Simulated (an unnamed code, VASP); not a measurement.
Cr: VASP beside the unnamed code

```
Cr
1.0
     2.48007    0.00000    0.00000
    -1.24004    2.14781    0.00000
     0.00000    0.00000    2.25372
Cr
1
Direct
  0.00000 0.00000 0.00000
```

Alike in both runs: functional r2SCAN; k mesh 27 × 27 × 24; occupations gaussian, width 0.1 eV; no spin polarisation.

The unnamed code relaxed the structure, and its values are those at the end. VASP's run is a single point on that final structure, the one shown.

```csv
,VASP,unnamed code
version,VASP 6.6.1,unnamed code
potentials or method,"VASP PAW PBE potentials, release 64 (Cr_pv)","scalar-relativistic, plane waves, PAW"
plane-wave cutoff (eV),520,500
valence electrons in the cell,12,14
```

The unnamed code gave:

| Property | Result |
| --- | --- |
| gap on the k mesh at the Fermi level (eV) | none |
| pressure (GPa) | 0.0 |

Problem. Estimate VASP's values.

Solution. gap on the k mesh at the Fermi level (eV): none; pressure (GPa): 1.0.

A gap of «none» marks a metal or a gap that the smearing closes. The two sets of potentials don't hold the same shells in valence.

Caveats: the PAW data sets were made with another functional, which shifts forces and pressure a little (VASP); the run has no spin polarisation. Spin polarisation is off, so any magnetic state and its effect on volume and gap are missing.
